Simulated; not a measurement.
The system is SnS.

```
Sn S
1.0
     3.66318    0.00000    0.00000
     0.00000    3.66318    0.00000
     0.00000    0.00000    3.66318
Sn S
1 1
Cartesian
  0.0000 0.0000 0.0000
  1.8316 1.8316 1.8316
```

The cell was built by a generator and needn't be a form met in nature.

- Program: an electronic-structure code
- Task: relaxation of cell and atoms
- Functional: HSEsol
- Potentials or basis: built-in PAW
- Cutoff: 420 eV (not typed: the program's choice for these potentials)
- k mesh: 4 × 4 × 4
- Occupations: fermi-dirac, width 0.05 eV
- Spin: no spin polarisation

At the start: volume 24.58 Å³/atom.

Q: Where does the relaxation end?

A: It ends after 5 steps and the volume is 21.29 Å³/atom (-13.4 %); space group Pm-3m (No. 221, to 0.05 Å).

Step by step:
| step | energy change (eV) | largest force (eV/Å) | volume (Å³) |
| --- | --- | --- | --- |
| 1 | 0.0000 | 0.0000 | 49.16 |
| 2 | -0.1874 | 0.0000 | 42.35 |
| 3 | -0.1876 | 0.0000 | 42.64 |
| 4 | -0.1876 | 0.0000 | 42.57 |
| 5 | -0.1862 | 0.0000 | 42.57 |

Final structure:
```
CELL_PARAMETERS angstrom
3.49177 0.00000 0.00000
0.00000 3.49177 0.00000
0.00000 0.00000 3.49177
ATOMIC_POSITIONS crystal
Sn 0.00000 0.00000 0.00000
S 0.50000 0.50000 0.50000
```

Caveat: the k mesh is coarse (spacing up to 0.43 Å⁻¹), so the values aren't converged, least of all with exact exchange; the plane-wave basis is chosen anew once the cell has moved, so the energies of steps on either side of that aren't comparable; the PAW data sets come from PBE, with cores solved anew for the run's functional, which leaves a small shift of forces and pressure.

Time and hardware: the HSEsol cell relaxation behind this (2 atoms in its input) took 32 s (wall time) on one NVIDIA H100 GPU, with 2 threads of AMD EPYC 7R13 (Zen 3). The host was shared, and the program was a development build.
